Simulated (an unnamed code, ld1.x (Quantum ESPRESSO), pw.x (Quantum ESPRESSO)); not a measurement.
Cu: does the PAW potential hold in the solid?

ld1.x (Quantum ESPRESSO) 7.5 input, shortened:

```
&input
   title='Cu', zed=29., rel=1, dft='PW', iswitch=3,
   config='[Ar] 3d10 4s1 4p0'
 /
 &inputp
   pseudotype=3, lpaw=.true., tm=.true., lloc=-2, rcloc=1.25,
   nlcc=.true., new_core_ps=.true., rcore=1.35,
   which_augfun='BESSEL', rmatch_augfun=1.40
 /
6
4S  1  0   1.00   0.00  1.65  2.20  0.0
4S  1  0   0.00   5.00  1.65  2.20  0.0
4P  2  1   0.00   0.00  2.10  2.70  0.0
4P  2  1   0.00   2.15  2.10  2.70  0.0
3D  3  2  10.00   0.00  1.40  1.50  0.0
3D  3  2   0.00   1.95  1.40  1.50  0.0
 &test
   configts(1)='3d10 4s1 4p0'
 /
```

Crystal test: bcc Cu in pw.x 7.5, no spin, 16³ k-points, Fermi–Dirac smearing 0.01 Ry, cutoffs 100/800 Ry. The reference is all-electron LAPW (unnamed code) with the same functional, mesh and smearing; V0 and B0 come from Birch–Murnaghan fits to the pressures at five volumes. Errors are pseudo minus all-electron; Δ is the rms difference of the E(V) curves that follow from these fits, minima aligned, over ±6 % about the mean V0. Mesh and smearing are coarse, so the numbers serve the comparison and aren't converged zero-temperature values; the lattice is a test structure that the element need not adopt.

```csv
V (Å³/atom),P all-electron (GPa),P pseudo (GPa)
10.393,10.69,9.49
10.666,4.87,3.77
10.940,-0.14,-1.19
11.213,-4.45,-5.38
11.487,-8.15,-9.01
```

All-electron: a0 = 2.796 Å (V0 = 10.93 Å³/atom), B0 = 186.3 GPa.

Pseudopotential: mean pressure error (GPa): -1.03; a0 (Å): 2.791; a0 error (%): -0.19; B0 error (%): +1.0; Δ (meV/atom): 2.5. The largest radius (2.70 bohr) exceeds half the bond length (2.29 bohr), so the spheres overlap, which is one possible source of error among others. Atomic configuration tests: 1 of 9 tests not solved or not reliable.

At the middle volume, how do free energy and pressure move when the wave cutoff is lowered (ecutrho held at 800 Ry)?

| cutoff (Ry) | shift of F (meV/atom) | shift of P (GPa) |
| --- | --- | --- |
| 45 | +296.2 | -20.08 |
| 60 | +55.0 | -1.25 |
| 80 | +3.4 | -0.19 |

The run at the middle volume (145 k-points, 12 iterations) took about 38 s on one core of a shared host (Neoverse-V2, 96 threads, 742 GiB, load 82).
